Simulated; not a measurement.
**LaP (rocksalt structure), explained**

**The experiment.** The Crystallography Open Database holds a cell as deposited of cubic LaP (space group Fm-3m), temperature not stated (1991): a = 6.025 Å, 27.34 Å³/atom.

Level of theory: DFT, PBE, scalar-relativistic, no spin polarisation; plane waves to 420 eV with PAW datasets, Γ-centred 10×10×10 mesh, 0.05 eV Gaussian smearing. The datasets are the program's generated set soft_2.

The start was a prototype's sites filled with these elements; the Crystallography Open Database holds the compound in this structure.

The relaxed structure (symmetry read at 0.01 Å). The structure is cubic, space group Fm-3m (No. 225). The conventional cell has a = 6.053 Å, b = 6.053 Å, c = 6.053 Å, α = 90.00°, β = 90.00°, γ = 90.00°. La (site symmetry m-3m) is surrounded by 6 P at 3.03 Å. P (site symmetry m-3m) has 6 La at 3.03 Å as nearest neighbours. (Shells end 15 % past the nearest neighbour.)

Q: Should it be a metal or an insulator?

A: Formal charges La³⁺, P³⁻ balance and leave closed shells on every ion, yet the run finds no gap: the anions' valence bands overlap the cations' empty bands by 0.1 eV on the mesh. Semilocal functionals make gaps too small, by up to about 1 eV in such compounds, so the real crystal may have a narrow gap or be a semimetal.

Q: How ionic is it?

A: Bader charges against formal ones: La +1.63 (+3), P −1.63 (−3). The cations give up 54 % of the formal charge; Bader charges stay under formal ones because the anions' density reaches into the cations' basins, the more so the higher the formal charge and the softer the anion.

Q: How stiff is it, in energy terms?

A: B0·V0 = 72.2 GPa × 27.73 Å³ = 12.49 eV/atom sets the scale: near the minimum ΔE ≈ ½ B0 V0 x², with x = V/V0 − 1, and a pressure of 0.7 GPa squeezes the volume by about 1 %. At the ends of the curve: x = −5.5 % predicts 19.0 meV/atom and the run gives 20.9; x = +10.0 % predicts 62.3 meV/atom and the run gives 53.1. Compression costs more and expansion less than the parabola says, since the crystal stiffens as it shrinks; B0′ measures that.

All results together:

- Volume: 27.72 Å³/atom
- Band gap: zero (semimetal)
- Density of states at the Fermi level: about 0.02 states/(eV·atom) (so small a value isn't resolved on this mesh)
- Bader charges: La 1.63; P -1.63 e
- f electrons (orthogonalised atomic orbitals): La 0.19
- Formation energy from the elements (0 K, uncorrected): -1.59 eV/atom
- Bulk modulus (Birch–Murnaghan): 72 GPa
- Pressure derivative B0′: 4.0

**Comparison.** The computed cell (6.053 Å, 27.72 Å³/atom) differs from the database's by +1.4 % in volume, about +0.5 % in length. PBE usually overestimates volumes by a few per cent.

Scalar-relativistic only: spin–orbit splittings of the heavy atoms' levels are missing.

Time and hardware: 8 of the runs behind this (PBE single point; inputs of 2 atoms) took 1.9 to 12 s of wall time each (median 2.1 s), on 2 threads of Arm Neoverse N1. Launch command: `dft run input.yaml --threads 2 --pin off --max-ram 3072MiB --backend cpu --events-out ev --progress --plain --runs-dir out`. The hosts were shared, and the program was a development build.
